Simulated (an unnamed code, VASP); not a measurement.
**InSb2 in VASP and in the unnamed code**

```
In Sb
1.0
     3.17991   -6.16782    0.00000
     3.17991    6.16782    0.00000
     0.00000    0.00000    5.32246
In Sb
2 4
Direct
  0.93591 0.06409 0.33906
  0.06409 0.93591 0.83906
  0.95625 0.58031 0.33886
  0.41969 0.04375 0.33886
  0.04375 0.41969 0.83886
  0.58031 0.95625 0.83886
```

Alike in both runs: functional PBE; k mesh 4 × 4 × 4; occupations gaussian, width 0.1 eV; no spin polarisation.

The unnamed code relaxed the structure, and its values are those at the end. VASP's run is a single point on that final structure, the one shown.

|  | VASP | unnamed code |
| --- | --- | --- |
| version | VASP 6.6.1 | unnamed code |
| potentials or method | VASP PAW PBE potentials, release 64 (In_d, Sb) | scalar-relativistic, plane waves, PAW |
| plane-wave cutoff (eV) | 520 | 420 |
| valence electrons in the cell | 46 | 86 |

VASP gave:

| Quantity | Value |
| --- | --- |
| gap on the k mesh at the Fermi level (eV) | none |
| pressure (GPa) | -0.1 |
| rms of the force components (eV/Å) | 0.005 |

Question: Estimate the unnamed code's values.

Answer: gap on the k mesh at the Fermi level (eV): none; pressure (GPa): -0.1; rms of the force components (eV/Å): 0.011.

A gap of «none» marks a metal or a gap that the smearing closes. The two sets of potentials don't hold the same shells in valence.

The runs have no spin-orbit coupling, so splittings on Sb are missing.
